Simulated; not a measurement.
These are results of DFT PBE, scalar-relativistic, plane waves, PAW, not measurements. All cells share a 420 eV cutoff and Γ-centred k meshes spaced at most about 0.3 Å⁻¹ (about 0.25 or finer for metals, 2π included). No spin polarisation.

All energies are static (0 K, no zero-point motion).

Two forms of Sc₃AlP were relaxed alike.

A. Space group P-6m2 (No. 187), hexagonal, a = 4.524 Å, c = 6.164 Å. Around Sc on a site of symmetry 3m lie 1 Sc at 2.87 Å, 3 P at 2.98 Å, 3 Al at 3.09 Å, 3 Sc at 3.09 Å and 1 Sc at 3.30 Å; Sc on a site of symmetry -6m2 is surrounded by 3 Al at 2.61 Å, 2 P at 3.08 Å and 6 Sc at 3.09 Å; Al has 3 Sc at 2.61 Å and 6 Sc at 3.09 Å; around P lie 8 Sc at 2.98–3.08 Å.

B. Space group Pm-3m (No. 221), cubic, a = 4.859 Å. Around Sc lie 2 P at 2.43 Å, 4 Al at 3.44 Å and 8 Sc at 3.44 Å; Al is surrounded by 12 Sc at 3.44 Å; P is surrounded by 6 Sc at 2.43 Å.

Question: Which form is favoured at zero pressure, and by what margin per atom?

Answer: B is lower, by 274 meV/atom. A has space group P-6m2 (No. 187), 21.9 Å³/atom and no gap on its mesh; B has the antiperovskite type, space group Pm-3m (No. 221), 22.9 Å³/atom and no gap. Counting Al or Sc atoms around P (for each partner element, those within 1.25 times its shortest distance or 1.15 times the sum of covalent radii, where it is the nearest in units of that sum or under 1.3), A has P 8 and B has P 6. The lower one is the more open, so pressure narrows the difference. Both come from invented guesses. Shaken at random and relaxed again, B came back.

Cells without such a test can be saddle points.
